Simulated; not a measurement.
## How far is PAW off for InH?

```
CELL_PARAMETERS angstrom
0.00000 2.60727 2.60727
2.60727 0.00000 2.60727
2.60727 2.60727 0.00000
ATOMIC_POSITIONS crystal
In 0.00000 0.00000 0.00000
H 0.25000 0.25000 0.25000
```

Atom numbers follow the list: In1, H2.

The cell was built from the zincblende type and relaxed in the same program, and has space group F-43m; it needn't be a known or the stable phase.

No spin–orbit coupling, which matters for the heavy atoms here.

All numbers are computed: DFT, PBE, PAW with the program's default frozen-core files, scalar-relativistic; DFT, PBE, all-electron PAW with datasets made for the crystal, scalar-relativistic; DFT, PBE, all-electron LAPW, scalar-relativistic.

For PAW: a Γ-centred 14×14×14 k mesh, Fermi–Dirac smearing of 0.05 eV, cutoff 420 eV, no spin polarisation. The crystal-made all-electron datasets (AE datasets) take a cutoff of 240 eV at this cell. LAPW targets a basis error of 0.25 meV/atom. The runs share mesh, smearing and spin set-up. Plane-wave (PAW) pressures include the program's estimate of the Pulay term.

Stress and pressure are positive in compression.

Levels count from the Fermi level.

| quantity | PAW | AE datasets | LAPW |
| --- | --- | --- | --- |
| pressure (GPa) | -0.01 | -0.01 | -0.01 |
| highest filled level at X (eV) | -3.203 | -3.203 | -3.203 |
| lowest empty level at X (eV) | 2.607 | 2.607 | 2.607 |
| highest filled level at Γ (eV) | -9.541 | -9.540 | -9.540 |
| lowest empty level at Γ (eV) | 2.640 | 2.639 | 2.639 |

PAW's pressure differs from the LAPW value by about 0.01 GPa or less.

Time and hardware: 3 timed runs behind this (inputs of 2 atoms) took 13 to 32 s of wall time each, on one thread (processor not recorded). The program was a development build.
